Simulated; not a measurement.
# Two self-consistent states of Ba2NiWO6

An SCF can end in more than one state. Here Ba2NiWO6, a cell strained and shaken away from equilibrium, is run from each state found earlier: which lies lowest, and what else changes?

Program: an electronic-structure code. Level of theory: DFT, PBE, with U_eff = 1.14 eV on Ni d, plane waves, PAW. These are calculated values, not measurements.

## Step 1: The cell

Cell: a = 5.714 Å, b = 5.674 Å, c = 5.727 Å, α = 60.28°, β = 60.87°, γ = 60.73°. Nearest neighbours (Å) of the first eight atoms: Ba1: 12 O at 2.72 to 2.99; Ba2: 12 O at 2.77 to 2.97; W3: 6 O at 1.93 to 2.13; Ni4: 6 O at 1.97 to 2.13; O5: 1 W at 1.93, 1 Ni at 2.13, 3 Ba at 2.78 to 2.89; O6: 1 W at 2.00, 1 Ni at 2.04, 4 Ba at 2.72 to 2.97; O7: 1 W at 1.97, 1 Ni at 2.11, 2 Ba at 2.74 to 2.77; O8: 1 W at 1.99, 1 Ni at 2.09, 4 Ba at 2.83 to 2.96.

Structure file:

```cif
data_structure
_symmetry_space_group_name_H-M 'P 1'
_symmetry_Int_Tables_number 1
_cell_length_a 5.7141
_cell_length_b 5.6740
_cell_length_c 5.7265
_cell_angle_alpha 60.278
_cell_angle_beta 60.873
_cell_angle_gamma 60.729
_cell_volume 133.14
loop_
_atom_site_label
_atom_site_type_symbol
_atom_site_fract_x
_atom_site_fract_y
_atom_site_fract_z
_atom_site_occupancy
Ba1 Ba 0.24314 0.25496 0.24481 1
Ba2 Ba 0.73374 0.76183 0.74672 1
W1 W 0.99889 0.00897 0.00317 1
Ni1 Ni 0.48974 0.50307 0.50656 1
O1 O 0.75586 0.23510 0.25127 1
O2 O 0.22729 0.73113 0.26584 1
O3 O 0.24095 0.74753 0.78010 1
O4 O 0.76568 0.24887 0.74538 1
O5 O 0.23951 0.24793 0.74157 1
O6 O 0.72051 0.76076 0.25518 1
```

The states: A, Ni4 down (collinear spin); B, no atom with a moment over 0.3 μB (collinear spin). Each run reads its own saved solution as saved_state.

## Step 2: Run from state A

File input.yaml:

```yaml
crystal:
  lattice:
    - [-0.053714, 4.045048, 4.03556]
    - [4.027948, -0.014402, 3.996248]
    - [4.060234, 4.038022, -0.046688]
  atoms:
    - { symbol: Ba, position: [0.243138, 0.254956, 0.244812] }
    - { symbol: Ba, position: [0.73374, 0.761826, 0.746717] }
    - { symbol: W, position: [0.998887, 0.00897, 0.003168], spin: 1.0 }
    - { symbol: Ni, position: [0.489741, 0.503073, 0.506562], spin: -2.0 }
    - { symbol: O, position: [0.755856, 0.235096, 0.251274] }
    - { symbol: O, position: [0.227294, 0.731131, 0.265841] }
    - { symbol: O, position: [0.240948, 0.747529, 0.780102] }
    - { symbol: O, position: [0.765679, 0.248874, 0.745384] }
    - { symbol: O, position: [0.23951, 0.247934, 0.741571] }
    - { symbol: O, position: [0.720507, 0.760758, 0.255179] }
kpoints:
  mp_grid: { grid: [4, 4, 4], shift: [0.0, 0.0, 0.0] }
magnetization:
  spin_polarized: true
scf:
  occupations: { method: tetrahedron }
  lower_state_search: "off"
  max_iter: 200
hamiltonian:
  pseudopotentials: { kind: paw }
  xc: pbe
  hubbard:
    projectors: all-electron-ortho-atomic
    sites: [{ species: Ni, l: d, u_eff: 1.14 }]
basis:
  ecutwfc: 420
  fft_grid_basis: typed
output:
  forces: true
  stress: true
  eigenvalues: true
  populations: true
  elf: true
  write_potential: true
  volumetric_format: npy
  dos:
    e_range: [-12, 8]
    de: 0.05
    projected: { site_lists: { Ba: [Ba], Ni: [Ni], O: [O], W: [W] } }
  write_density: true
checkpoint:
  read: saved_state
```

The run is started by

```
dft run input.yaml --threads 2 --pin off --max-ram 5120MiB --backend cpu --events-out ev --progress --plain --runs-dir out
```

## Step 4: State B: the run

Changes to input.yaml since step 2:

```diff
@@ -8,4 +8,4 @@
     - { symbol: Ba, position: [0.73374, 0.761826, 0.746717] }
-    - { symbol: W, position: [0.998887, 0.00897, 0.003168], spin: 1.0 }
-    - { symbol: Ni, position: [0.489741, 0.503073, 0.506562], spin: -2.0 }
+    - { symbol: W, position: [0.998887, 0.00897, 0.003168] }
+    - { symbol: Ni, position: [0.489741, 0.503073, 0.506562] }
     - { symbol: O, position: [0.755856, 0.235096, 0.251274] }
```

(Steps that only read results are left out.)

**Question.** What will these runs give? Wanted: for each run, free energy; largest site moment; size of the net moment; gap; pressure; largest force.

**Answer**, as computed:

```csv
state,free energy (meV/atom),largest site moment (μB),size of the net moment (μB/cell),gap (eV),pressure (GPa),largest force (eV/Å),SCF cycles
A,0.0,1.59,2.00,1.39,-1.5,2.47,10
B,105.7,0.00,0.00,metal,-2.2,1.85,11
```

**Reading.** State A wins by 105.7 meV per atom over B. They differ in kind: A is gapped, B is a metal. Spin-orbit coupling, left out here, can change that for 5d elements. The atoms are far from rest (forces to 2.5 eV/Å), so order and character hold for this geometry alone. At the same volume their pressures differ by 0.6 GPa, the state with the larger moments having the higher pressure, so it wants the larger volume. Every run converged, so convergence alone does not show that a state is the lowest.

Keep in mind: empty levels are not fully converged; gaps of Fe, Co and Ni magnets can come out low on these datasets; forces and stress under tetrahedra may miss the slope of the energy; an input typed no starting moments; the k mesh is coarse for a cell without a gap.

Time and hardware: of two timed runs behind this (inputs of 10 atoms), the shorter took 26 s of wall time and the longer 47 s, on 2 threads of Arm Neoverse V1. The hosts were shared, so the times are rough. The program was a development build.
